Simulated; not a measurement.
Relaxing antimony (hcp)

Method: DFT, BLYP, plane waves (420 eV) with PAW, scalar-relativistic. (PAW data from PBE, frozen cores regenerated.)

k-point mesh 11×11×6, Fermi-Dirac smearing 0.1 eV, no spin polarisation. Cell and atoms relax.

Starting structure:

```cif
data_structure
_symmetry_space_group_name_H-M 'P 1'
_symmetry_Int_Tables_number 1
_cell_length_a 3.3750
_cell_length_b 3.3750
_cell_length_c 5.5113
_cell_angle_alpha 90.000
_cell_angle_beta 90.000
_cell_angle_gamma 120.000
_cell_volume 54.37
loop_
_atom_site_label
_atom_site_type_symbol
_atom_site_fract_x
_atom_site_fract_y
_atom_site_fract_z
_atom_site_occupancy
Sb1 Sb 0.33333 0.66667 0.25000 1
Sb2 Sb 0.66667 0.33333 0.75000 1
```

Question: What cell does the relaxation end in?

Answer: P6_3/mmc with a = 3.469 Å, c = 5.811 Å (c/a = 1.675); 30.27 Å³ per atom against 27.18 at the start (11.4 %).

Question: How much energy does the relaxation gain?

Answer: 53.8 meV per atom.

Time and hardware: the BLYP relaxation behind this (2 atoms in its input) took 9.3 s of wall time on 2 threads of Arm Neoverse V1. The host was shared, so the time is rough. The program was a development build.
